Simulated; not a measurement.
The calculation used an electronic-structure code, DFT PBE, scalar-relativistic, plane waves, PAW, and for the lanthanide a 4f-in-core norm-conserving potential. All cells share a 660 eV cutoff and Γ-centred k meshes spaced about 0.3 Å⁻¹ or finer (0.25 for metals, 2π included). No spin polarisation.

Temperature and zero-point effects are left out.

Two relaxed structures of PrInBr4:

A.

```yaml
crystal:
  lattice:
    - [5.14032, 0.00000, 0.00000]
    - [0.00000, 5.14032, 0.00000]
    - [0.00000, 0.00000, 7.91941]
  atoms:
    - { symbol: Pr, position: [0.00000, 0.00000, 0.00000] }
    - { symbol: In, position: [0.50000, 0.50000, 0.50000] }
    - { symbol: Br, position: [0.50000, 0.00000, 0.77940] }
    - { symbol: Br, position: [0.00000, 0.50000, 0.22060] }
    - { symbol: Br, position: [0.50000, 0.00000, 0.22060] }
    - { symbol: Br, position: [0.00000, 0.50000, 0.77940] }
```

B.

```yaml
crystal:
  lattice:
    - [2.66231, 1.53709, 8.75311]
    - [-2.66231, 1.53709, 8.75311]
    - [0.00000, -3.07417, 8.75311]
  atoms:
    - { symbol: Pr, position: [0.50000, 0.50000, 0.50000] }
    - { symbol: In, position: [0.00000, 0.00000, 0.00000] }
    - { symbol: Br, position: [0.38876, 0.38876, 0.38876] }
    - { symbol: Br, position: [0.61124, 0.61124, 0.61124] }
    - { symbol: Br, position: [0.86072, 0.86072, 0.86072] }
    - { symbol: Br, position: [0.13928, 0.13928, 0.13928] }
```

Problem. Which is lower in energy, and by how much?

Solution. B is lower, by 12 meV/atom. A has space group P4/mmm (No. 123), 34.9 Å³/atom and a gap of 2.19 eV on its mesh; B has space group R-3m (No. 166), 35.8 Å³/atom and a gap of 2.88 eV. Counting Br atoms around In and Pr (those within 1.25 times the shortest such distance or 1.15 times the sum of covalent radii, 1.27 where that leaves under three; the shortest distance is added where it exceeds 1.18 times the sum of covalent radii), A and B both have Pr 8, In 8 from 3.4 Å. Both come from trial cells of a structure search, whose lowest cell (Cmmm, 42.9 Å³/atom) lies 12 meV/atom below the lower of the two.

Kohn–Sham gaps at this level usually fall short of measured ones. Cells relaxed within their symmetry can be saddle points. Some structure types and database cells were kept out of the candidates from the start, so a known form may be missing.

The lanthanide is trivalent by construction, without f bands, f moments or other valences.

Run times: 3 of the runs behind this (PBE cell relaxation; inputs of 6 atoms) took 1.7 to 3.1 min of wall time each, on one thread of Arm Neoverse V2. Launch command: `dft run input.yaml --threads 1 --pin off --max-ram 2816MiB --backend cpu --events-out ev --progress --plain --runs-dir out`. The hosts were shared with other jobs. The program was a development build.
